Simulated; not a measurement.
Rolling up SiC: bending stiffness from tube energies

The calculation used DFT PBE, scalar-relativistic, plane waves, PAW.

Cutoff 420 eV, Γ-centred meshes of like density (1×1×15 for the 20-atom cell), Gaussian smearing of 0.05 eV, energies at zero smearing and 0 K, each start's symmetry kept, no spin polarisation.

Tubes are rolled from the relaxed SiC monolayer (P-6m2, bond 1.79 Å, gap on the mesh 2.54 eV), with Si inside where it is buckled; atoms and period are relaxed, and energies count from the flat sheet.

The flat sheet has 4.15 Å² an atom. The widest tube, (5,5), ends at a mean diameter of 8.58 Å and 79.5 meV/atom over the sheet.

Take the bending stiffness from it and predict the energy of (6,0) (diameter 6.04 Å).

A thin elastic sheet bent to radius ρ stores D/2ρ² per area, so E = 2DS/d² per atom. The widest tube gives D = E d²/2S = 0.0795 × 8.58² / (2 × 4.15) = 0.70 eV. Then
```
 tube d (Å)  2DS/d² (meV/atom) computed (meV/atom) gap on mesh (eV)
(5,5)   8.58               79.5                 79.5              2.21
(6,0)   6.04              160.3                175.8              0.73
```

The computed energies fall as d^-2.3. With the diameters of the rolled, unrelaxed sheet (8.54, 5.91 Å) the law would give 165.9 meV/atom, so the choice of diameter matters in narrow tubes. The 1/d² law holds within a tenth, so even these narrow tubes bend like a continuum sheet. The flat sheet's gap on its mesh is 2.54 eV.

The gap is read on a mesh, which can miss the band edges, so it can be too wide.

Cost: 3 timed runs behind this (PBE cell relaxation; inputs of 2 to 24 atoms) took 1.4 s to 2.4 min of wall time each, on 4 threads of AMD EPYC 9R45 (Zen 5) or Intel Xeon at 2.5 GHz (Skylake/Cascade Lake). Launch command: `dft run input.yaml --threads 4 --pin off --max-ram 11264MiB --backend cpu --events-out ev --progress --plain --runs-dir out`. The hosts were shared with other jobs. The program was a development build.
